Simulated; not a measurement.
Ga2AsP, ordered on the wurtzite lattice (Pmc2_1) with 8 atoms a cell, relaxed with r2SCAN. Space group Pmc2_1 (No. 26), orthorhombic; a = 3.918 Å, b = 6.782 Å, c = 6.457 Å in the conventional setting, 21.45 Å³ an atom. P is surrounded by 4 Ga at 2.36–2.37 Å; As is surrounded by 4 Ga at 2.44–2.45 Å; Ga is surrounded by 2 P at 2.36–2.37 Å and 2 As at 2.44 Å; Ga is surrounded by 2 P at 2.37 Å and 2 As at 2.45 Å.

```cif
data_structure
_symmetry_space_group_name_H-M 'Pmc2_1'
_symmetry_Int_Tables_number 26
_cell_length_a 3.9185
_cell_length_b 6.7823
_cell_length_c 6.4565
_cell_angle_alpha 90.000
_cell_angle_beta 90.000
_cell_angle_gamma 90.000
_cell_volume 171.59
loop_
_atom_site_label
_atom_site_type_symbol
_atom_site_symmetry_multiplicity
_atom_site_Wyckoff_symbol
_atom_site_fract_x
_atom_site_fract_y
_atom_site_fract_z
_atom_site_occupancy
P1 P 2 a 0.00000 0.66471 0.00040 1
As1 As 2 b 0.50000 0.16832 0.00075 1
Ga1 Ga 2 a 0.00000 0.65979 0.36816 1
Ga2 Ga 2 b 0.50000 0.17381 0.38069 1
```

The questions ask for values computed with a PAW code on this geometry. No magnetic order. The prototype was imposed, so other structures may be more stable.

Given (6×4×4 mesh): With r2SCAN the gap is 1.36 eV and direct, at Γ.

(1) What does PBE give for the gap (6×4×4 mesh)?

(2) How does the gap change from r2SCAN to PBE+SOC (6×4×4)?

(3) How strongly does the crystal screen a field with clamped ions (r2SCAN)?

(4) What do these levels agree on?

Results:

(1) PBE gives a direct gap of 0.99 eV at Γ. The gap differs by -0.37 eV from r2SCAN's.

(2) PBE+SOC gives a direct gap of 0.93 eV at Γ. Spin-orbit coupling itself accounts for -0.06 eV. The gap differs by -0.43 eV from r2SCAN's.

(3) ε∞: 9.9 along x and y, 10.3 along z. Born charges, averaged over directions: P -2.25, As -1.94, Ga +2.08 to +2.11 e. The program notes that the ground state's band table doesn't vouch for all the bands that the response reads. The program warns that the response isn't settled on this k mesh.

(4) Spin-orbit coupling moves the least or the direct gap by up to 0.06 eV, so it is at the margin where a tenth of an eV counts. Among these functionals the gap stays direct.

Only the levels marked +SOC include spin-orbit coupling.

Set aside, since their points miss a band edge that the other levels read or their mesh is too coarse: HSE06, PBE0.

Timing: 6 timed runs behind this (inputs of 8 atoms) needed 11 s to 3.3 min of wall time each (median 59 s), on 2 threads of AMD EPYC 7R13 (Zen 3), plus one NVIDIA H100 GPU for 2 of the runs. Among them: r2SCAN single point, 26 s on 2 threads; PBE band structure, 33 s on 2 threads; PBE relaxation, 86 s on 2 threads; r2SCAN relaxation, 93 s on 2 threads. The times give a sense of scale, and aren't a controlled comparison. The hosts were shared, and the program was a development build.
